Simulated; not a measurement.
# RbCl: the band gap up the ladder of functionals

The task here is to estimate one member of a computed series from the others.

The runs shown are made with an electronic-structure code. PAW datasets, plane waves. The values are computed, spin-unpolarised, and not measurements.

**Starting point**

The cell was relaxed beforehand with r2SCAN.

Space group Fm-3m (No. 225), cubic; a = 6.612 Å in the conventional setting, 36.13 Å³ an atom. Near Rb stand 6 Cl at 3.31 Å; near Cl stand 6 Rb at 3.31 Å.

The structure in full:

```cif
data_structure
_symmetry_space_group_name_H-M 'P 1'
_symmetry_Int_Tables_number 1
_cell_length_a 4.6751
_cell_length_b 4.6751
_cell_length_c 4.6751
_cell_angle_alpha 60.000
_cell_angle_beta 60.000
_cell_angle_gamma 60.000
_cell_volume 72.25
loop_
_atom_site_label
_atom_site_type_symbol
_atom_site_fract_x
_atom_site_fract_y
_atom_site_fract_z
_atom_site_occupancy
Rb1 Rb 0.00000 0.00000 0.00000 1
Cl1 Cl 0.50000 0.50000 0.50000 1
```

Set-up of the first run:

Contents of input.yaml:

```yaml
crystal:
  lattice:
    - [0.0, 3.3058125293, 3.3058125293]
    - [3.3058125293, 0.0, 3.3058125293]
    - [3.3058125293, 3.3058125293, 0.0]
  atoms:
    - { symbol: Rb, position: [0.0, 0.0, 0.0] }
    - { symbol: Cl, position: [0.5, 0.5, 0.5] }
kpoints:
  mp_grid: { grid: [6, 6, 6] }
  band_path:
    path:
      - [[0.0, 0.0, 0.0], [0.5, -6.020848680001e-35, 0.5], [0.625, 0.25, 0.625]]
      - [[0.375, 0.375, 0.75], [0.0, 0.0, 0.0], [0.5, 0.5, 0.5], [0.5, 0.25, 0.75], [0.5, -6.020848680001e-35, 0.5]]
    npoints: 10
hamiltonian:
  xc: pbe
scf:
  occupations: { method: fermi_dirac, width: 0.02 }
  n_extra_bands: 4
output:
  forces: true
  stress: true
  eigenvalues: true
  write_density: true
  write_potential: true
  elf: true
  volumetric_format: npy
```

Command:

```console
$ dft run input.yaml --threads 2 --pin off --max-ram 2211MiB --backend cpu --events-out ev --progress --plain --runs-dir out
```

Steps of the session up to this table: PBE band path; r2SCAN at the same geometry; HSE06; PBE+SOC at the same geometry; One-shot GW from PBE; Single point with PBE0.

One of the session's tables, all rows but one given; the rest of the session is left out.

```
                     level  gap (eV)
                       PBE      4.96
                    r2SCAN      5.56
                     HSE06         ?
                   PBE+SOC      4.91
G0W0@PBE (215 empty bands)      7.57
                      PBE0      6.99
```

**Question.** Estimate the row for HSE06.

**Answer.** gap (eV): 6.25. In the column «gap (eV)» it lies between r2SCAN (5.56) and PBE0 (6.99).

Meshes: PBE 6×6×6, r2SCAN 6×6×6, HSE06 4×4×4, PBE+SOC 6×6×6, PBE0 4×4×4

What this shows: The gap runs from 4.91 eV (PBE+SOC) to 7.57 eV (G0W0@PBE (215 empty bands)). PBE reaches 66 % of the G0W0@PBE value, and r2SCAN 73 %. PBE0 lies 0.74 eV above HSE06, which differs from it by screening the long-range exchange. G0W0 values are finite-basis, finite-mesh values.

Limits of these values: Warnings in the runs' records: stress scf threshold loose, stress exchange threshold loose.

Timing: 6 timed runs behind this (inputs of 2 atoms) took 1.3 to 22 s of wall time each (median 8.8 s), on 2 threads (processor not recorded). Among them: PBE band structure, 1.3 s; r2SCAN single point, 1.9 s; HSE06 single point, 14 s; PBE0 single point, 14 s. The times give a sense of scale, and aren't a controlled comparison. The program was a development build.
